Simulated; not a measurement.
The elements of this relaxed trial crystal are hidden behind letters.

```
lattice vectors (Å)
   0.0000    2.9875    2.9875
   2.9875    0.0000    2.9875
   2.9875    2.9875    0.0000
fractional positions
X 0.0000 0.0000 0.0000
Z 0.7500 0.7500 0.7500
```

The calculation used DFT PBE, scalar-relativistic, plane waves, PAW. The final run on the 2-atom cell used 420 eV, a Γ-centred 16×16×16 mesh, 0.10 eV smearing and no spin polarisation.

| Property | Result |
| --- | --- |
| Space group | F-43m (No. 216) |
| Conventional cell | a = 5.975 Å |
| Volume per atom | 26.66 Å³ |
| Density | 8.83 g/cm³ |
| Energy over the elements | +0.24 eV/atom |
| Gap on the 16×16×16 mesh of the 2-atom cell | 0 eV (a metal) |

Energies are uncorrected and count from the elements' standard states at the same level.

Task: X is a d-block element of period 5 and Z is a d-block element of period 6. Which elements are they?

Result: X = Zr, Z = Ir, so the formula is ZrIr, here in the zinc blende type. Density times volume gives a mean mass of 8.83 × 26.66/1.6605 = 141.8 u per atom, and this set has 141.7 u. Zr is surrounded by 4 Ir at 2.59 Å; around Ir lie 4 Zr at 2.59 Å. Other sets within the hints have nearly the same mass, so mass alone doesn't settle it; this one was computed.

Spin–orbit coupling, which can matter for Ir, is left out. A structure relaxed within its symmetry needn't be a true minimum. Another cell of ZrIr relaxed alike, in Fm-3m, lies 0.73 eV/atom lower, so this cell isn't the stable form at this level.

Wall time of the runs with 2 atoms in the input, where recorded: PBE single point (2 runs), 1.5 to 6.1 s each; PBE cell relaxation (3 runs), 20 to 90 s each. They ran on one thread of Intel Xeon at 2.8 GHz (Skylake/Cascade Lake). Launch command: `dft run input.yaml --threads 1 --pin off --max-ram 2560MiB --backend cpu --events-out ev --progress --plain --runs-dir out`. Each time covers all that its run computed. The hosts were shared, so the times are rough. The program was a development build.
